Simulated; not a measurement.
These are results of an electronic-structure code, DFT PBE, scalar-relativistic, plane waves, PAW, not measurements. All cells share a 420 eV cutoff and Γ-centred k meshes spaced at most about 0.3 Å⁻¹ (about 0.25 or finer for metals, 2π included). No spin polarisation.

All energies are static (0 K, no zero-point motion).

Question: Order these relaxed structures of Sn₂GeP₂ by energy, lowest first, with the energy over the lowest of them.
A.

```cif
data_structure
_symmetry_space_group_name_H-M 'I4/mmm'
_symmetry_Int_Tables_number 139
_cell_length_a 5.3643
_cell_length_b 5.3643
_cell_length_c 7.7069
_cell_angle_alpha 90.000
_cell_angle_beta 90.000
_cell_angle_gamma 90.000
_cell_volume 221.77
loop_
_atom_site_label
_atom_site_type_symbol
_atom_site_symmetry_multiplicity
_atom_site_Wyckoff_symbol
_atom_site_fract_x
_atom_site_fract_y
_atom_site_fract_z
_atom_site_occupancy
Sn1 Sn 4 d 0.50000 0.00000 0.25000 1
Ge1 Ge 2 a 0.00000 0.00000 0.00000 1
P1 P 4 e 0.50000 0.50000 0.14632 1
```

B.

```cif
data_structure
_symmetry_space_group_name_H-M 'I4/mmm'
_symmetry_Int_Tables_number 139
_cell_length_a 5.1402
_cell_length_b 5.1402
_cell_length_c 8.8561
_cell_angle_alpha 90.000
_cell_angle_beta 90.000
_cell_angle_gamma 90.000
_cell_volume 233.99
loop_
_atom_site_label
_atom_site_type_symbol
_atom_site_symmetry_multiplicity
_atom_site_Wyckoff_symbol
_atom_site_fract_x
_atom_site_fract_y
_atom_site_fract_z
_atom_site_occupancy
Sn1 Sn 4 e 0.00000 0.00000 0.33904 1
Ge1 Ge 2 a 0.00000 0.00000 0.00000 1
P1 P 4 d 0.00000 0.50000 0.25000 1
```

C.

```cif
data_structure
_symmetry_space_group_name_H-M 'I4/mmm'
_symmetry_Int_Tables_number 139
_cell_length_a 5.5394
_cell_length_b 5.5394
_cell_length_c 7.4960
_cell_angle_alpha 90.000
_cell_angle_beta 90.000
_cell_angle_gamma 90.000
_cell_volume 230.02
loop_
_atom_site_label
_atom_site_type_symbol
_atom_site_symmetry_multiplicity
_atom_site_Wyckoff_symbol
_atom_site_fract_x
_atom_site_fract_y
_atom_site_fract_z
_atom_site_occupancy
Sn1 Sn 4 c 0.00000 0.50000 0.00000 1
Ge1 Ge 2 b 0.00000 0.00000 0.50000 1
P1 P 4 e 0.00000 0.00000 0.84900 1
```

D.

```cif
data_structure
_symmetry_space_group_name_H-M 'P-3m1'
_symmetry_Int_Tables_number 164
_cell_length_a 3.8583
_cell_length_b 3.8583
_cell_length_c 8.7603
_cell_angle_alpha 90.000
_cell_angle_beta 90.000
_cell_angle_gamma 120.000
_cell_volume 112.94
loop_
_atom_site_label
_atom_site_type_symbol
_atom_site_symmetry_multiplicity
_atom_site_Wyckoff_symbol
_atom_site_fract_x
_atom_site_fract_y
_atom_site_fract_z
_atom_site_occupancy
Sn1 Sn 2 d 0.66667 0.33333 0.34894 1
Ge1 Ge 1 a 0.00000 0.00000 0.00000 1
P1 P 2 d 0.66667 0.33333 0.82818 1
```

Answer: D (0 meV/atom), A (198 meV/atom), C (273 meV/atom), B (321 meV/atom). Forms: D P-3m1; A I4/mmm; C I4/mmm; B I4/mmm. Counting Ge or P atoms around Sn (for each partner element, those within 1.25 times its shortest distance or 1.15 times the sum of covalent radii, where it is the nearest in units of that sum or under 1.3; a plus sign parts groups by distance over the sum of covalent radii): D has Sn 3; A has Sn 8; C has Sn 2+4; B has Sn 5. A holds P–P pairs (shortest 2.26 Å); C holds P–P pairs (shortest 2.26 Å) (bonds between like non-metal atoms; other contacts aren't counted). All come from invented guesses. Even the lowest of the cells shown lies +0.05 eV/atom against the elements.

Cells relaxed within their symmetry can be saddle points. Some structure types and database cells were kept out of the candidates from the start, so a known form may be missing.
